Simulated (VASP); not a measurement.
Crystal: TaBr5.

```xyz
6
Lattice="4.8758 0.0000 0.0000 -2.4379 4.2225 0.0000 0.0000 0.0000 9.7779" Properties=species:S:1:pos:R:3 pbc="T T T"
Ta    2.4379    1.4075    4.8889
Br    0.0000    0.0000    0.0000
Br    0.0000    0.0000    2.7792
Br    0.0000    0.0000    6.9987
Br    0.0000    2.8150    0.0000
Br    0.0000    0.0000    4.8889
```

The cell was built by a generator and needn't be a form met in nature.

- Program: VASP 6.6.1
- Task: relaxation of cell and atoms
- Functional: PBE
- Potentials or basis: VASP PAW PBE potentials, release 64 (Ta_pv, Br)
- Cutoff: 520 eV
- k mesh: 3 × 3 × 2
- Occupations: gaussian, width 0.15 eV
- Spin: no spin polarisation

At the start: pressure 10.7 GPa; volume 33.55 Å³/atom.

Task: Where does the relaxation end?

Result: Over 10 steps the energy falls by 749.0 meV/atom and the volume is 36.48 Å³/atom (+8.7 %); space group P-6m2 (No. 187, to 0.05 Å).

The path:
```tsv
step	energy change (eV)	largest force (eV/Å)	pressure (GPa)	volume (Å³)
1	0.0000	7.4168	10.69	201.31
2	-2.8705	0.7404	-1.63	265.66
3	-3.5815	0.4055	-0.94	233.25
4	-4.0882	0.3593	-1.77	239.37
5	-4.1263	0.0101	-2.75	252.55
6	-4.1532	0.1277	-2.48	247.43
7	-4.4587	0.0061	-1.13	228.40
8	-4.4826	0.0381	-0.39	222.54
9	-4.4831	0.0448	-0.41	222.06
10	-4.4939	0.0280	-0.05	218.89
```

Final structure:
```
Ta Br
1.0
     4.58217    0.00000    0.00000
    -2.29109    3.96828    0.00000
     0.00000    0.00000   12.03800
Ta Br
1 5
Direct
  0.66667 0.33333 0.50000
  0.00000 0.00000 0.00000
  0.00000 0.00000 0.25303
  0.00000 0.00000 0.74697
  0.33333 0.66667 0.00000
  0.00000 0.00000 0.50000
```

Caveat: the k mesh is coarse (spacing up to 0.50 Å⁻¹), so the values aren't converged; this functional lacks dispersion, which binds the layers, so the pressure and a relaxed spacing across them are unreliable.

The PBE cell relaxation behind this (6 atoms in its input) took 3.2 min (wall time) on one MPI rank of Intel Xeon 6975P-C (Granite Rapids). Launch command: `mpirun -np 1 vasp_std > vasp.out`. The host was shared with other jobs.
